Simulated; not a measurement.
Method: DFT PBE, scalar-relativistic, plane waves, PAW. All cells share a 420 eV cutoff and Γ-centred k meshes spaced at most about 0.3 Å⁻¹ (about 0.25 or finer for metals, 2π included). No spin polarisation in the final relaxations.

All energies are static (0 K, no zero-point motion).

Two forms of In2GeO were relaxed alike.

A.

```xyz
4
Lattice="5.4268 0.0000 0.0000 -2.7134 4.6997 0.0000 0.0000 0.0000 3.7525" Properties=species:S:1:pos:R:3 pbc="T T T"
In    0.0000    3.1332    1.8763
In    2.7134    1.5666    1.8763
Ge    0.0000    0.0000    1.8763
O     0.0000    0.0000    0.0000
```

B.

```xyz
4
Lattice="4.1564 0.0000 0.0000 -2.0782 3.5995 0.0000 0.0000 0.0000 7.1566" Properties=species:S:1:pos:R:3 pbc="T T T"
In    2.0782    1.1998    5.1696
In    2.0782    1.1998    1.9870
Ge    0.0000    0.0000    3.5783
O     2.0782    1.1998    0.0000
```

**Question.** Which form is favoured at zero pressure, and by what margin per atom?

**Answer.** B is lower, by 77 meV/atom. A has space group P6/mmm (No. 191), 23.9 Å³/atom and no gap on its mesh; B has space group P-6m2 (No. 187), 26.8 Å³/atom and no gap. The lower one is the more open, so pressure narrows the difference. In A, In is surrounded by 3 Ge at 3.13 Å, 3 In at 3.13 Å, 6 O at 3.65 Å and 2 In at 3.75 Å; Ge is surrounded by 2 O at 1.88 Å and 6 In at 3.13 Å; O has 2 Ge at 1.88 Å and 12 In at 3.65 Å. In B, around In lie 1 O at 1.99 Å and 3 Ge at 2.88 Å; Ge is surrounded by 6 In at 2.88 Å; around O lie 2 In at 1.99 Å. Both come from invented guesses. A third cell relaxed alike, in P-4m2, lies 168 meV/atom below the lower of the two.

Cells relaxed within their symmetry can be saddle points.

Time and hardware: 3 of the runs behind this (PBE cell relaxation; inputs of 4 atoms) took 3.2 to 14 min of wall time each, on one thread of Intel Xeon at 2.5 GHz (Skylake/Cascade Lake). Launch command: `dft run input.yaml --threads 1 --pin off --max-ram 2560MiB --backend cpu --events-out ev --progress --plain --runs-dir out`. The hosts were shared with other jobs. The program was a development build.
